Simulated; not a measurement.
AlGa2Sb3, ordered on the zincblende lattice (Imm2) with 6 atoms a cell, relaxed with r2SCAN. The symmetry is Imm2 (No. 44, orthorhombic); conventional cell a = 4.353 Å, b = 13.044 Å, c = 6.141 Å, 29.06 Å³ an atom. Around Al lie 4 Sb at 2.67 Å; around Sb lie 2 Ga at 2.66 Å and 2 Al at 2.67 Å; around Ga lie 4 Sb at 2.66 Å; around Sb lie 3 Ga at 2.66 Å and 1 Al at 2.67 Å.

```
Al Sb Ga
1.0
    -2.17638    6.52216    3.07064
     2.17638   -6.52216    3.07064
     2.17638    6.52216   -3.07064
Al Sb Ga
1 3 2
Cartesian
  0.0000 0.0000 -0.0047
  0.0000 6.5222 1.5226
  0.0000 2.1813 1.5430
  2.1764 4.3409 -1.5276
  0.0000 8.7017 0.0010
  0.0000 4.3426 0.0010
```

4 runs of the program on this cell differ in the functional (and in the settings that go with it). Levels are in eV from each run's valence top; v1 is the last filled band, c1 the first empty one.

Run A, mean stress +1.7 GPa (compression positive):
```
point     v4     v3     v2     v1    c1    c2
    Γ  -1.78  -0.01   0.00   0.00  0.43  1.72
    X  -1.95  -1.88  -0.55  -0.46  1.03  1.25
   F₀  -2.36  -2.26  -2.25  -1.35  1.14  1.34
   Λ₀  -1.00  -0.96  -0.93  -0.91  0.68  0.93
```

Run B, mean stress +0.1 GPa (compression positive):
```
point     v4     v3     v2     v1    c1    c2
    Γ  -1.97  -0.03   0.00   0.00  1.20  2.31
    X  -2.09  -2.00  -0.62  -0.51  1.56  1.76
   F₀  -2.57  -2.47  -2.46  -1.47  1.67  1.85
   Λ₀  -1.11  -1.05  -1.00  -0.97  1.30  1.50
```

Run C, mean stress -0.1 GPa (compression positive):
```
point     v4     v3     v2     v1    c1    c2
    Γ  -2.04  -0.06  -0.01   0.00  1.76  2.93
    X  -2.16  -2.07  -0.67  -0.55  2.17  2.37
   F₀  -2.64  -2.54  -2.53  -1.52  2.27  2.45
   Λ₀  -1.17  -1.10  -1.03  -0.98  1.86  2.09
```

Run D, mean stress 0.0 GPa (compression positive):
```
point     v4     v3     v2     v1    c1    c2
    Γ  -1.87  -0.01   0.00   0.00  0.88  1.98
    X  -2.01  -1.94  -0.58  -0.49  1.26  1.50
   F₀  -2.47  -2.37  -2.35  -1.42  1.36  1.57
   Λ₀  -1.05  -1.00  -0.97  -0.95  0.97  1.18
```

Problem. Match the runs to PBE, r2SCAN, HSE06, PBE0.

Solution. A is PBE, B is HSE06, C is PBE0, D is r2SCAN. In order of the gap: PBE 0.43, r2SCAN 0.88, HSE06 1.20, PBE0 1.76 eV.

Spin-unpolarised throughout. Whether this structure exists isn't addressed.

Spin-orbit coupling is left out, which matters wherever the heavy atoms make up the band edges.

The stress of a hybrid is loosely converged in these runs.

Wall time of the runs with 6 atoms in the input: PBE band structure, 8.5 s; r2SCAN single point, 12 s; PBE relaxation, 15 s; r2SCAN relaxation, 30 s; HSE06 single point, 2 min; PBE0 single point, 2 min. They ran on 4 threads of AMD EPYC 9B45 (Zen 5). Launch command: `dft run input.yaml --threads 4 --pin off --max-ram 6451MiB --backend cpu --events-out ev --progress --plain --runs-dir out`. This isn't a like-for-like benchmark. The hosts were shared with other jobs. The program was a development build.
